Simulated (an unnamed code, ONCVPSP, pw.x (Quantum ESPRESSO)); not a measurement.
**P: does the ONCV potential hold in the solid?**

P (Z = 15), optimised norm-conserving Vanderbilt (ONCV), made with ONCVPSP 4.0.1.1 (patched build) (PBE, scalar-relativistic). Core [Ne], reference 3s2 3p3. Waves: 3s: rc 1.45 bohr, ncon 3, nbas 7, qcut 4.3 1/bohr, 2 projectors, debl 3.5 Ha; 3p: rc 1.95 bohr, ncon 3, nbas 6, qcut 4.2 1/bohr, 2 projectors, debl 3.3 Ha. Local part: polynomial inside 1.05 bohr (lpopt 4, dvloc0 0 Ha). Core correction: Teter function, fcfact 5.5, rcfact 1.55.

Atomic tests: cutoffs needed: 9.8 Ha and 51 Ha (the cutoffs (Ha) at which the residual kinetic energy of the hardest occupied pseudo-wave falls to 1 and 0.1 mHa per electron); ghost test: no bound ghost flagged; GHOST(+) flagged for s at 172.6 eV; largest excitation error: -26 meV (all-electron minus pseudo) for 3s2 3p0, out of 4 test configurations.

Crystal test: diamond P in pw.x 7.5, no spin, 8³ k-points, Fermi–Dirac smearing 0.01 Ry, cutoffs 120/480 Ry. The reference is all-electron LAPW (unnamed code) with the same functional, mesh and smearing; V0 and B0 come from Birch–Murnaghan fits to the pressures at five volumes. Errors are pseudo minus all-electron; Δ is the rms difference of the E(V) curves that follow from these fits, minima aligned, over ±6 % about the mean V0. Mesh and smearing are coarse, so the numbers serve the comparison and aren't converged zero-temperature values; the lattice is a test structure that the element need not adopt.

All-electron: a0 = 5.504 Å (V0 = 20.84 Å³/atom), B0 = 41.6 GPa.

Problem. How far does the potential miss the all-electron equation of state?

Solution. mean pressure error (GPa): +1.15; a0 (Å): 5.551; a0 error (%): +0.86; B0 error (%): +6.3; Δ (meV/atom): 5.1. This is a poor potential for the solid.

| V (Å³/atom) | P all-electron (GPa) | P pseudo (GPa) |
| --- | --- | --- |
| 19.902 | 1.99 | 3.39 |
| 20.425 | 0.85 | 2.11 |
| 20.949 | -0.21 | 0.92 |
| 21.473 | -1.21 | -0.19 |
| 21.996 | -2.14 | -1.22 |

Problem. At the middle volume, how do free energy and pressure move when the wave cutoff is lowered (ecutrho kept at four times it)?

Solution.

```csv
cutoff (Ry),shift of F (meV/atom),shift of P (GPa)
54,+11.6,+0.02
72,+5.6,+0.00
96,+4.0,+0.04
```

The run at the middle volume (29 k-points, 7 iterations) took about 65 s on one core of a shared host (Neoverse-N1, 64 threads, 124 GiB, load 58).
